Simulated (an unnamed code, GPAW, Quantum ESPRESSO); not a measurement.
# Simulated XPS, UPS and emission spectra of AlN, part 2 of 8

Wanted: projected DOS of AlN, weighted into photoemission and X-ray emission spectra, at several levels of theory.

unnamed code, Quantum ESPRESSO 7.5 and GPAW 26.7.0; DFT, PBE, plane-wave PAW, default files, scalar-relativistic (the session's first sound run).

So far: Set-up; Self-consistent run, DOS and bands.

The database entry behind the starting cell differs from later determinations by our own check (inner coordinate u about 0.002 short), so it need not match the best structure at ambient conditions.

### Step 2. Self-consistent run, DOS and bands (continued)

The broadened DOS, unweighted empty DOS by E, zero at the valence-band maximum; read off at these points:

```
E (eV)  broadened DOS, unweighted empty DOS (states/eV/cell)
  3.50                                                     0
  4.00                                               0.00148
  4.50                                                0.0283
  5.00                                                 0.238
  5.50                                                  1.10
  6.00                                                  1.93
  6.24                                                  2.08
  6.50                                                  1.93
  7.00                                                  1.37
  7.50                                                 0.933
  8.00                                                 0.693
  8.50                                                  1.36
  9.00                                                  1.99
  9.50                                                  2.15
  9.74                                                  2.37
 10.00                                                  1.93
 10.50                                                 0.568
 11.00                                                  2.05
 11.50                                                  3.00
 11.74                                                  3.25
 12.00                                                  2.99
 12.50                                                  2.73
 13.00                                                  1.67
```

Recipe: projected DOS times atomic cross section and asymmetry factor (unpolarised light, 90° from the beam), occupied states only, Fermi edge at 300 K, a Lorentzian width of 0.1 eV growing by 0 eV per eV of binding energy, and a resolution of 0.3 eV. Curves are cut 10 eV under the photon energy, above any shell that the free atom's threshold puts out of reach, or at the lower edge of the window: 11.2 eV at 21.2 eV, 16.6 eV at 100 eV, 16.6 eV at 1486.7 eV, 16.6 eV at 8047.8 eV and 16.6 eV at 9251.7 eV. Matrix elements of the solid and inelastic losses aren't modelled, nor non-dipole terms, which matter above 3 keV.

Share of each shell in the spectrum's area (%), by photon energy:

```
shell  21.2 eV  100 eV  1486.7 eV  8047.8 eV  9251.7 eV
Al 3s      0.5     2.6       17.0       28.8       29.7
Al 3p      0.3     4.5        3.9        1.2        1.0
 N 2s      0.0    29.1       70.8       68.6       68.1
 N 2p     99.2    63.8        8.3        1.4        1.2
```

Cross sections used, in Mb an electron:

```
shell  21.2 eV  100 eV  1486.7 eV  8047.8 eV  9251.7 eV
Al 3s     0.15   0.053     3.5e-4     4.3e-6     2.9e-6
Al 3p    0.070   0.040     4.0e-5     1.0e-7     5.9e-8
 N 2s        -    0.23     5.8e-4     4.1e-6     2.6e-6
 N 2p      3.1    0.17     2.8e-5     3.6e-8     2.1e-8
```

At this lattice the functional leaves a pressure of 3.7 GPa, which widens the bands against the functional's own equilibrium.

### Step 3. With PBEsol

This step: DFT, PBEsol, plane-wave PAW, default files, scalar-relativistic (unnamed code).

The run is repeated with PBEsol on the same cell, to see how much the levels hang on the functional.

File input.yaml:

```yaml
crystal:
  lattice:
    - [3.113, 0.0, 0.0]
    - [-1.5565, 2.695937082, 0.0]
    - [0.0, 0.0, 4.981]
  atoms:
    - { symbol: Al, position: [0.6666666667, 0.3333333333, 0.5] }
    - { symbol: Al, position: [0.3333333333, 0.6666666667, 0.0] }
    - { symbol: "N", position: [0.6666666667, 0.3333333333, 0.88] }
    - { symbol: "N", position: [0.3333333333, 0.6666666667, 0.38] }
kpoints:
  mp_grid: { grid: [12, 12, 6] }
  band_path:
    path:
      - [[0.0, 0.0, 0.0], [0.5, 0.0, 0.0], [0.333333, 0.333333, 0.0], [0.0, 0.0, 0.0], [0.0, 0.0, 0.5], [0.5, 0.0, 0.5], [0.333333, 0.333333, 0.5], [0.0, 0.0, 0.5]]
      - [[0.5, 0.0, 0.5], [0.5, 0.0, 0.0]]
      - [[0.333333, 0.333333, 0.5], [0.333333, 0.333333, 0.0]]
    npoints: 10
scf:
  occupations: { method: fermi_dirac, width: 0.02 }
  n_extra_bands: 12
hamiltonian:
  xc: pbesol
  pseudopotentials: { kind: paw }
output:
  forces: true
  stress: true
  dos:
    projected: true
    de: 0.05
    e_range: [-36, 12]
    nscf_kmesh: { grid: [18, 18, 10] }
  fatbands: true
```

On the command line:

```sh
dft run input.yaml --threads 2 --pin off --max-ram 6144MiB --backend cpu --events-out ev --progress --plain --runs-dir out
```

Numbers of over 12 decimals in the logs are rounded to 6 here.

The log of the run:

```text
[...]
Crystal: 4 atoms, lattice volume = 41.803 Å³
Basis set: ecut = 420 eV, 809 PW (Γ), exchange–correlation on 48×48×72 points (8 copies of the dense FFT grid, shifted against one another)
Bands: 20, of which v1, the nominal top of the filled ones, is band 8 counted from 1 (7 counted from 0)
Symmetry: 12 space group operations
[...]
k-points: 76 of 864 (time reversal used)
[...]
SCF iter   1: F=—  HF=-1811.929278 eV  |F-HF|=—  |Δ(HF+E_count)|=         —  Δρ=1.04e-2  dr2=4.83e-2  ethr=1.77e-3  ⟨swp⟩=5.9  Hψ=8254  notcnv=0  defer=12
[...]
SCF iter   6: F=-1811.915272 eV  HF=-1811.915272 eV  |F-HF|=7.16e-11  |Δ(HF+E_count)|=   1.26e-9  Δρ=6.48e-7  dr2=1.17e-10  ethr=9.74e-12  ⟨swp⟩=5.3  Hψ=6717  notcnv=0
SCF 1 converged in 6 iterations: F = -1811.915272 eV  dr2 = 1.17e-10
[...]
NSCF: frozen V_eff on 93 k-points
[...]
SCF converged after 6 iterations
Free energy (F): -1811.915272 eV
[...]
Internal energy: -1811.915272 eV  (E = F + TS)
E sigma→0 (E₀):  -1811.915272 eV
Fermi energy:    9.093403 eV
[...]
--- Forces (eV/Å), atoms counted from 1 ---
  atom   1  Al     0.00000000     0.00000000    -0.13038115
  atom   2  Al     0.00000000    -0.00000000    -0.13038115
  atom   3  N     -0.00000000    -0.00000000     0.13036937
  atom   4  N     -0.00000000     0.00000000     0.13036937
  max |Σ_I F_I| component: 2.36e-5 eV/Å
--- Stress (GPa, compression-positive) ---
       -0.242180      -0.000000      -0.000000
        0.000000      -0.242180       0.000000
       -0.000000       0.000000       1.223437
  P = ⅓ Tr σ = 0.2464 GPa (2.464 kbar)
--- Band table (eV; the first three rows and the last of 76) ---
  k-point 0: bands = [... 4 lower, 6.1856, 6.8407, 6.8407, 7.0206, 11.1532, 13.5910, 17.5229, 18.0748, ... 8 higher]
  k-point 1: bands = [... 4 lower, 6.2274, 6.4141, 6.7942, 6.7942, 11.6477, 13.6580, 17.3502, 18.0420, ... 8 higher]
  k-point 2: bands = [... 4 lower, 6.3422, 6.3422, 6.6694, 6.6694, 12.5967, 13.7191, 17.0775, 18.0828, ... 8 higher]
  k-point 75: bands = [... 4 lower, 3.1435, 3.1435, 6.2361, 6.2361, 14.3246, 14.3246, 14.7751, 14.7751, ... 8 higher]
```

Elapsed: 12 s, on 2 threads of Arm Neoverse V1, shared host; peak memory 0.35 GiB.

This step gave:

* free energy: -1811.9153 eV
* Fermi energy: 9.093 eV
* pressure: 0.2464 GPa
* gap on the k-mesh: 4.133 eV
* share of occupied states in no projected shell: 0.0073 of the occupied states in the window
* gap on the path: 4.133 eV
* least direct gap on the path: 4.133 eV

Electronic bands along the path, in eV, zero at the valence-band maximum; v1 is the highest filled band, c1 the lowest empty one:

```
    point     v4     v3     v2     v1    c1    c2
        Γ  -0.83  -0.18  -0.18   0.00  4.13  6.57
  halfway  -2.45  -1.55  -0.44  -0.38  6.12  7.50
        M  -3.36  -2.08  -1.79  -0.66  5.69  5.70
  halfway  -3.10  -3.00  -1.88  -1.51  5.38  7.03
        K  -3.78  -2.44  -2.40  -2.40  4.91  8.25
  halfway  -3.38  -1.68  -0.87  -0.59  6.76  7.34
        Γ  -0.83  -0.18  -0.18   0.00  4.13  6.57
  halfway  -0.74  -0.74  -0.28  -0.28  5.09  6.69
        A  -0.52  -0.52  -0.52  -0.52  6.38  6.38
  halfway  -1.60  -1.60  -1.02  -1.02  6.43  6.43
        L  -1.45  -1.45  -1.36  -1.36  5.20  5.20
  halfway  -2.75  -2.75  -0.92  -0.92  6.06  6.06
        H  -3.88  -3.88  -0.78  -0.78  7.30  7.30
  halfway  -1.82  -1.82  -1.21  -1.21  6.62  6.62
        A  -0.52  -0.52  -0.52  -0.52  6.38  6.38
jump to L  -1.45  -1.45  -1.36  -1.36  5.20  5.20
  halfway  -2.58  -1.90  -1.20  -0.91  4.96  5.79
        M  -3.36  -2.08  -1.79  -0.66  5.69  5.70
jump to H  -3.88  -3.88  -0.78  -0.78  7.30  7.30
  halfway  -4.45  -2.95  -1.48  -1.48  5.76  8.10
        K  -3.78  -2.44  -2.40  -2.40  4.91  8.25
```

Of the projections kept (Al s, Al p, N s, N p, not projected), the largest for each band there; the rest of the weight can lie on other orbitals:

```
point        v4        v3        v2        v1         c1         c2
    Γ  N p 0.90  N p 0.97  N p 0.97  N p 0.97   N s 0.49  Al s 0.37
    M  N p 0.73  N p 0.78  N p 0.75  N p 0.92  Al p 0.56  Al p 0.48
    K  N p 0.68  N p 0.83  N p 0.76  N p 0.76  Al p 0.64  Al p 0.48
    Γ  N p 0.90  N p 0.97  N p 0.97  N p 0.97   N s 0.49  Al s 0.37
    A  N p 0.94  N p 0.94  N p 0.94  N p 0.94   N s 0.35   N s 0.35
    L  N p 0.83  N p 0.83  N p 0.86  N p 0.86  Al p 0.60  Al p 0.60
```

The electronic bands as a text plot (rows in eV):

```
    8.0 |   +       ++++  ++                                 ++++
    7.4 | ++       +    ++  +                  +
    6.8 |+   +    +      +   +++++++++        + ++++++++     +
    6.2 |    +++        + +       +   ++     +          +     +
    5.6 |   +   +++    +   +     +      ++ ++            ++++  +
    5.0 | ++       ++++     +   +         +              ++     +
    4.4 |+                   +++
    3.8 |
    3.2 |
    2.6 |
    2.0 |
    1.4 |
    0.8 |
    0.2 |**                 ***
   -0.4 |********         ***********                 ***   *
   -1.0 |*** **  **     ** ******   ****   ************  *** **
   -1.6 | **** *****   ** * *         ******       ***   * **  *
   -2.2 |  ** **** ***** * *     *          *             ***   *
   -2.8 |   **    *** * * *       *               *       **   **
   -3.4 |     * ****  **           ***       **  *   ****   ***
   -3.9 |    * ***********        *   *        **  **       **  *
   -4.5 |    **        ***       *     *                   * ****
   -5.1 |   *  ** *****   *             **   ******      **
   -5.7 |***     *         ******         ***            ****
         Γ      M    K        Γ   A       L    H       A|L M|H  K
```

The DOS has structure finer than the step of the table below, so its rows give means over 1 eV, whole bins alone (the curve runs from -16.6 to 14.0 eV). Peaks (eV: height): total -12.5: 4.11, -0.9: 4.98, 11.7: 4.03, 12.3: 5.15; N 2p -4.9: 2.07, -0.9: 4.41, 12.3: 0.758; Al 3p 6.0: 1.14, 9.7: 1.06, 11.7: 1.32, 12.3: 1.80; N 2s -12.5: 2.97, 6.0: 0.405; Al 3s -4.9: 0.467, 9.7: 0.631, 11.7: 1.27, 12.3: 1.22.

Table of DOS by E, zero at the valence-band maximum; means over each step; values in states/eV/cell:

```
E (eV)    total     N 2p   Al 3p     N 2s    Al 3s
   -16        0        0       0        0        0
   -15    0.197  0.00145  0.0410   0.0926   0.0613
   -14    0.833  0.00968   0.253    0.432    0.136
   -13     2.40   0.0152   0.648     1.57    0.160
   -12    0.569   8.3e-4   0.144    0.415  0.00579
   -11        0        0       0        0        0
   -10        0        0       0        0        0
    -9        0        0       0        0        0
    -8        0        0       0        0        0
    -7        0        0       0        0        0
    -6    0.209    0.127  0.0438  0.00290   0.0344
    -5     2.18     1.38   0.395   0.0773    0.323
    -4     1.37    0.907   0.201   0.0905    0.159
    -3     1.66     1.20   0.276   0.0541    0.117
    -2     2.45     1.95   0.364   0.0338   0.0836
    -1     3.62     3.17   0.342   0.0171   0.0425
     0    0.511    0.482  0.0166   5.2e-4  0.00116
     1        0        0       0        0        0
     2        0        0       0        0        0
     3        0        0       0        0        0
     4  0.00601   2.8e-4  3.6e-4  0.00278  0.00243
     5    0.476   0.0432   0.245   0.0839   0.0365
     6     1.94    0.252    1.00    0.322    0.104
     7     1.25    0.210   0.606    0.185   0.0776
     8    0.836    0.138   0.309   0.0964    0.153
     9     2.00    0.276   0.811    0.134    0.348
    10     1.48    0.260   0.511   0.0366    0.322
    11     2.11    0.255   0.706   0.0506    0.635
    12     3.16    0.433    1.16   0.0468    0.802
    13     1.46    0.130   0.600  0.00889    0.118
```

Side by side:

```
                         quantity  this run  base run  difference
             gap on the path (eV)    4.1326    4.2128     -0.0802
least direct gap on the path (eV)    4.1326    4.2128     -0.0802
           gap on the k-mesh (eV)    4.1326    4.2128     -0.0801
```

The two runs differ clearly in the gap on the path: 4.13 eV against 4.21 eV.

At this level the gap is 4.13 eV on the path.

### Step 4. With LDA

This step: DFT, LDA, plane-wave PAW, default files, scalar-relativistic (unnamed code).

The run is repeated with LDA on the same cell, to see how much the levels hang on the functional.

Edit input.yaml of step 3 so:

```diff
@@ -22,3 +22,3 @@
 hamiltonian:
-  xc: pbesol
+  xc: lda
   pseudopotentials: { kind: paw }
```

The log of the run:

```text
[...]
Crystal: 4 atoms, lattice volume = 41.803 Å³
Basis set: ecut = 420 eV, 809 PW (Γ)
Bands: 20, of which v1, the nominal top of the filled ones, is band 8 counted from 1 (7 counted from 0)
Symmetry: 12 space group operations
[...]
k-points: 76 of 864 (time reversal used)
[...]
SCF iter   1: F=—  HF=-1779.711575 eV  |F-HF|=—  |Δ(HF+E_count)|=         —  Δρ=9.33e-3  dr2=4.20e-2  ethr=1.77e-3  ⟨swp⟩=6.0  Hψ=8294  notcnv=0  defer=12
[...]
SCF iter   6: F=-1779.698673 eV  HF=-1779.698673 eV  |F-HF|=1.77e-11  |Δ(HF+E_count)|=  6.49e-10  Δρ=3.72e-7  dr2=3.55e-11  ethr=6.76e-12  ⟨swp⟩=5.1  Hψ=6718  notcnv=0
SCF 1 converged in 6 iterations: F = -1779.698673 eV  dr2 = 3.55e-11
[...]
SCF converged after 6 iterations
Free energy (F): -1779.698673 eV
[...]
Internal energy: -1779.698673 eV  (E = F + TS)
E sigma→0 (E₀):  -1779.698673 eV
Fermi energy:    8.948041 eV
[...]
--- Forces (eV/Å), atoms counted from 1 ---
  atom   1  Al    -0.00000000     0.00000000    -0.11661623
  atom   2  Al     0.00000000    -0.00000000    -0.11661623
  atom   3  N     -0.00000000    -0.00000000     0.11661181
  atom   4  N     -0.00000000     0.00000000     0.11661181
  max |Σ_I F_I| component: 8.83e-6 eV/Å
--- Stress (GPa, compression-positive) ---
       -5.208101      -0.000000      -0.000000
       -0.000000      -5.208101       0.000000
       -0.000000       0.000000      -3.536251
  P = ⅓ Tr σ = -4.6508 GPa (-46.508 kbar)
--- Band table (eV; the first three rows and the last of 76) ---
  k-point 0: bands = [... 4 lower, 5.9892, 6.6438, 6.6438, 6.8221, 11.0610, 13.3785, 17.2992, 17.7988, ... 8 higher]
  k-point 1: bands = [... 4 lower, 6.0311, 6.2289, 6.5972, 6.5972, 11.5394, 13.4509, 17.1247, 17.7683, ... 8 higher]
  k-point 2: bands = [... 4 lower, 6.1456, 6.1456, 6.4725, 6.4725, 12.4649, 13.5320, 16.8399, 17.8115, ... 8 higher]
  k-point 75: bands = [... 4 lower, 2.9623, 2.9623, 6.0367, 6.0367, 14.1282, 14.1282, 14.5694, 14.5694, ... 8 higher]
```

Wall time 12 s (2 threads); peak memory 0.34 GiB; 24 s of CPU time.

Numbers from this step:

```
free energy                                    : -1779.6987 eV
Fermi energy                                   : 8.948 eV
pressure                                       : -4.651 GPa
gap on the k-mesh                              : 4.239 eV
share of occupied states in no projected shell : 0.0072 of the occupied states in the window
gap on the path                                : 4.239 eV
least direct gap on the path                   : 4.239 eV
```

The electronic bands at the labelled points (eV, zero at the valence-band maximum; v1 is the highest filled band, c1 the lowest empty one):

```
    point     v4     v3     v2     v1    c1    c2
        Γ  -0.83  -0.18  -0.18   0.00  4.24  6.56
  halfway  -2.43  -1.55  -0.44  -0.38  6.16  7.50
        M  -3.35  -2.07  -1.79  -0.66  5.69  5.70
  halfway  -3.10  -3.00  -1.88  -1.50  5.40  7.02
        K  -3.78  -2.43  -2.39  -2.39  4.92  8.24
  halfway  -3.35  -1.68  -0.87  -0.59  6.80  7.34
        Γ  -0.83  -0.18  -0.18   0.00  4.24  6.56
  halfway  -0.74  -0.74  -0.28  -0.28  5.17  6.69
        A  -0.52  -0.52  -0.52  -0.52  6.42  6.42
  halfway  -1.59  -1.59  -1.01  -1.01  6.45  6.45
        L  -1.44  -1.44  -1.36  -1.36  5.22  5.22
  halfway  -2.74  -2.74  -0.92  -0.92  6.07  6.07
        H  -3.86  -3.86  -0.79  -0.79  7.31  7.31
  halfway  -1.82  -1.82  -1.21  -1.21  6.64  6.64
        A  -0.52  -0.52  -0.52  -0.52  6.42  6.42
jump to L  -1.44  -1.44  -1.36  -1.36  5.22  5.22
  halfway  -2.57  -1.90  -1.20  -0.91  4.98  5.78
        M  -3.35  -2.07  -1.79  -0.66  5.69  5.70
jump to H  -3.86  -3.86  -0.79  -0.79  7.31  7.31
  halfway  -4.45  -2.93  -1.48  -1.48  5.77  8.10
        K  -3.78  -2.43  -2.39  -2.39  4.92  8.24
```

Of the projections kept (Al s, Al p, N s, N p, not projected), the largest for each band there; the rest of the weight can lie on other orbitals:

```
point        v4        v3        v2        v1         c1         c2
    Γ  N p 0.90  N p 0.97  N p 0.97  N p 0.97   N s 0.50  Al s 0.37
    M  N p 0.73  N p 0.79  N p 0.76  N p 0.92  Al p 0.48  Al p 0.57
    K  N p 0.68  N p 0.83  N p 0.76  N p 0.76  Al p 0.64  Al p 0.48
    Γ  N p 0.90  N p 0.97  N p 0.97  N p 0.97   N s 0.50  Al s 0.37
    A  N p 0.94  N p 0.94  N p 0.94  N p 0.94   N s 0.35   N s 0.35
    L  N p 0.83  N p 0.83  N p 0.86  N p 0.86  Al p 0.60  Al p 0.60
```

The electronic bands as a text plot (rows in eV):

```
    7.9 |   +       ++++  ++                                 ++++
    7.3 | ++       +    ++  +                  +
    6.8 |+   +    +      +   +++++++++        + ++++++++     +
    6.2 |    +++        + +       +   ++     +          +     +
    5.6 |  ++   +++    +   +     +      ++ ++            ++++  +
    5.0 | +        ++++     +   +         +              ++     +
    4.4 |+                   +++
    3.8 |
    3.2 |
    2.6 |
    2.0 |
    1.4 |
    0.8 |
    0.2 |**                  **
   -0.4 |********         ***********                 ***
   -1.0 |*** **  **     ** ******   ****   ************  ******
   -1.6 | **** *****   ** * *         ******       ***   * **  *
   -2.2 |  *  **** ***** * *     *          *             ***   *
   -2.7 |   **    *** * * *       *               *       **   **
   -3.3 |     * ****  **           ***       **  *   ****   ***
   -3.9 |    * ***********        *   *        **  **       **  *
   -4.5 |    **      * ***       *     *                   * ****
   -5.1 |   *  ** *** *   *             **   ******      **
   -5.7 |***     *         ******         ***            ****
         Γ      M    K        Γ   A       L    H       A|L M|H  K
```

This run's widths, added to any smearing of the DOS itself: Gaussian 0.2 eV, Lorentzian 0.2 eV. Table of intensity by binding energy, zero at the valence-band maximum; values in % of the maximum within 13 eV:

```
binding energy (eV)  21.2 eV  60 eV  1486.7 eV  5414.7 eV
               -1.0     1.42   1.45      0.176      0.141
               -0.5     2.70   2.72      0.278      0.201
                0.0     11.1   11.0      0.796      0.420
                0.5     58.1   57.7       3.81       1.72
                1.0     96.6   96.8       7.87       4.58
                1.5     71.8   72.7       7.88       5.89
                2.0     56.7   58.0       7.90       6.71
                2.5     42.5   44.2       8.07       7.77
                3.0     34.1   36.1       8.49       8.76
                3.5     29.2   31.5       9.25       9.96
                4.0     29.8   32.9       12.3       13.9
                4.5     33.3   36.8       14.5       17.0
                5.0     43.5   47.2       17.6       21.4
                5.5     20.4   22.1       8.23       10.2
                6.0     3.39   3.70       1.37       1.65
                6.5     1.21   1.35      0.534      0.613
                7.0    0.733  0.844      0.373      0.414
                7.5    0.513  0.619      0.319      0.346
                8.0    0.386  0.500      0.310      0.330
                8.5    0.305  0.435      0.332      0.348
                9.0    0.248  0.406      0.383      0.398
                9.5    0.207  0.411      0.476      0.491
               10.0    0.176  0.457      0.640      0.655
               10.5    0.152  0.576      0.947      0.965
               11.0    0.132  0.868       1.62       1.64
               11.5        -   1.80       3.68       3.71
               12.0        -   11.2       23.9       23.8
               12.5        -   44.4       96.0       96.6
               13.0        -   30.5       66.7       68.7
               13.5        -   16.5       36.3       38.2
               14.0        -   10.2       23.1       24.9
               14.5        -   6.04       14.4       16.0
               15.0        -   1.82       4.40       4.99
               15.5        -  0.522       1.09       1.17
               16.0        -  0.324      0.630      0.668
```

Spectra as before, but with a recipe of its own (widths, and in some runs the light), which changes peak heights and what is resolved: Gaussian 0.2 eV, Lorentzian 0.2 eV plus 0 times the binding energy, linear light, analyser at 30°, Fermi edge at 300 K; some photon energies differ too.

The two runs compared:

```
                         quantity  this run  base run  difference
             gap on the path (eV)     4.239    4.2128      0.0262
least direct gap on the path (eV)     4.239    4.2128      0.0262
           gap on the k-mesh (eV)    4.2390    4.2128      0.0262
```

At this level the gap is 4.24 eV on the path.

(Part 2 of 8 ends here.)

[Logs are printed without paths, hosts, clocks, repeated set-up lines and the standing remarks that a program may print on its own settings, such as how far it seeks lower states.]

[Hosts, paths, dates, database ids (printed as entryN), source tags and the programs' standing remarks are cut or masked in the printed files.]

[Maps of the electrostatic potential energy from the unnamed code leave out the sawtooth potential of an applied field or a dipole correction, so their vacuum need not be flat; work functions include it.]

[Peak lists hold at most the 14 tallest peaks of each spectrum; further lines can be left out.]
